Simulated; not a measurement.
Level of theory: DFT PBE, scalar-relativistic, plane waves, PAW. All cells share a 420 eV cutoff and Γ-centred k meshes spaced at most about 0.3 Å⁻¹ (about 0.25 or finer for metals, 2π included). Spin is collinear in cells that carry moments; the others ran without spin or lost their moments.

All energies are static (0 K, no zero-point motion).

Question: Which of these relaxed structures of YbAuS3 is the lowest in energy?
A.
(no moments)
```
CELL_PARAMETERS angstrom
3.80395 0.00000 0.00000
0.00000 3.80395 0.00000
0.00000 0.00000 7.35124
ATOMIC_POSITIONS crystal
Yb 0.50000 0.50000 0.52530
S 0.50000 0.00000 0.23631
S 0.00000 0.50000 0.23631
S 0.00000 0.00000 0.64823
Au 0.00000 0.00000 0.96204
```

B.
(parallel moments up to 0.2 μB)
```
CELL_PARAMETERS angstrom
4.84058 0.00000 0.00000
0.00000 4.84058 0.00000
0.00000 0.00000 4.84058
ATOMIC_POSITIONS crystal
Yb 0.00000 0.00000 0.00000
S 0.00000 0.50000 0.50000
S 0.50000 0.00000 0.50000
S 0.50000 0.50000 0.00000
Au 0.50000 0.50000 0.50000
```

C.
(parallel moments up to 0.6 μB)
```
CELL_PARAMETERS angstrom
5.12648 0.00000 0.00000
0.00000 5.12648 0.00000
0.00000 0.00000 5.12648
ATOMIC_POSITIONS crystal
Yb 0.00000 0.00000 0.00000
Au 0.50000 0.50000 0.50000
S 0.50000 0.00000 0.00000
S 0.00000 0.50000 0.00000
S 0.00000 0.00000 0.50000
```

Answer: A. The next of these, B, lies 0.31 eV/atom higher. Forms: A P4mm; B cubic perovskite type, Pm-3m; C cubic perovskite type, Pm-3m. Counting S atoms around Au and Yb (those within 1.25 times the shortest such distance or 1.15 times the sum of covalent radii; a plus sign parts nearer from farther groups; the shortest distance is added where it is long for a bond): A has Yb 8, Au 1+4; B has Yb 12, Au 6; C has Yb 6, Au 12 from 3.6 Å. All come from invented guesses.

These runs have no spin–orbit coupling, which can matter for Au. In such compounds of Yb a zero gap at this level may well be an artefact, since no Hubbard U is applied. In P4mm an odd number of electrons in the primitive cell allows no gap without spin; a larger cell or a magnetic state could open one. Another magnetic order may lie lower. Cells relaxed within their symmetry can be saddle points. Some candidate types were left out of the draw beforehand, so a known form may be missing.
